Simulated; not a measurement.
Here is an unrelaxed guess for InBiO.

```
In Bi O
1.0
     2.83314    0.00000    0.00000
     0.00000    4.80040    0.00000
     0.00000    0.00000    5.16693
In Bi O
1 1 1
Direct
  0.50000 0.50000 0.00000
  0.00000 0.00000 0.00000
  0.00000 0.00000 0.50000
```

Level of theory: DFT PBE, scalar-relativistic, plane waves, PAW. Settings: cutoff 420 eV, Γ-centred mesh 6×4×4 on the computed 3-atom cell, Gaussian smearing of 0.10 eV; no spin polarisation.

Formation energies are uncorrected and refer to the elements' standard structures at the same level (O₂ as a molecule).

**Question.** Estimate its pressure, forces and energy as it stands.

**Answer.** The pressure is 18.3 GPa (the mean over three directions, positive in compression), the largest force is 0.00 eV/Å (symmetry fixes the atoms), and the energy is +1.00 eV/atom against the elements. The shortest distance is 2.58 Å.

**Question.** Is it a good guess?

**Answer.** A poor one: relaxing gains about 1.1 eV/atom (the start's value is from the coarse mesh, so the gain is rough) in 19 ionic steps and ends at −0.09 eV/atom on the finer mesh. The symmetry stays Pmmm (No. 47). The volume per atom grows by 22.6 %, from 23.4 to 28.7 Å³. The shortest distance goes from 2.58 Å (Bi–O) to 2.19 Å (Bi–O). Conventional cell: a = 3.495 Å, b = 4.388 Å, c = 5.617 Å. Around In lie 4 Bi at 3.31 Å and 2 In at 3.50 Å; around Bi lie 2 O at 2.19 Å, 4 In at 3.31 Å and 2 Bi at 3.50 Å; around O lie 2 Bi at 2.19 Å.

The last run used a 14×10×8 mesh (in the run's order of axes) for its 3-atom cell and Gaussian smearing of 0.10 eV. Spin–orbit coupling, which can matter for Bi, is left out. The relaxation can't lower the symmetry of the start, and the grade says only how near the guess is to its own end. Symmetry constrained the relaxation, so the result can be a saddle point. Another cell of InBiO relaxed alike, in P4/nmm, lies 0.66 eV/atom lower, so this cell isn't the stable form at this level.

Wall time of the runs, where recorded: PBE single point (3 atoms), 3.4 s; PBE cell relaxation (3 runs, 3 to 6 atoms), 43 s to 3.3 min each. They ran on one thread of Arm Neoverse V1. Launch command: `dft run input.yaml --threads 1 --pin off --max-ram 2560MiB --backend cpu --events-out ev --progress --plain --runs-dir out`. This isn't a like-for-like benchmark. The hosts were shared with other jobs. The program was a development build.
